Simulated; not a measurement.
Is this As₂Pt structure a true minimum?

Method: DFT PBE, scalar-relativistic, plane waves, PAW. Plane waves to 420 eV, a k mesh through Γ of 14×14×14 on the computed 3-atom cell and Gaussian smearing (0.10 eV); no spin polarisation.

The cell below (3 atoms, Fm-3m (No. 225)) is relaxed within its symmetry. It is a trial structure, and others of As₂Pt can lie lower.

```yaml
crystal:
  lattice:
    - [0.00000, 3.07685, 3.07685]
    - [3.07685, 0.00000, 3.07685]
    - [3.07685, 3.07685, 0.00000]
  atoms:
    - { symbol: As, position: [0.25000, 0.25000, 0.25000] }
    - { symbol: As, position: [0.75000, 0.75000, 0.75000] }
    - { symbol: Pt, position: [0.00000, 0.00000, 0.00000] }
```

For the test a repeat of it with 6 atoms was strained at random by about 1.5 %, the atoms were moved at random (σ = 0.05 Å), and all was relaxed without symmetry on a coarse k mesh with 0.1 eV smearing.

For metals, differences of a few meV/atom aren't resolved. Spin–orbit coupling is left out.

Does it come back?

It returns to Fm-3m (No. 225), within 1 meV/atom of the start's energy. No instability shows in this cell, though one random start can't exclude a very soft mode.

Cost: 3 runs of about 7.8 core-minutes in all, on Arm Neoverse V1 (shared hosts).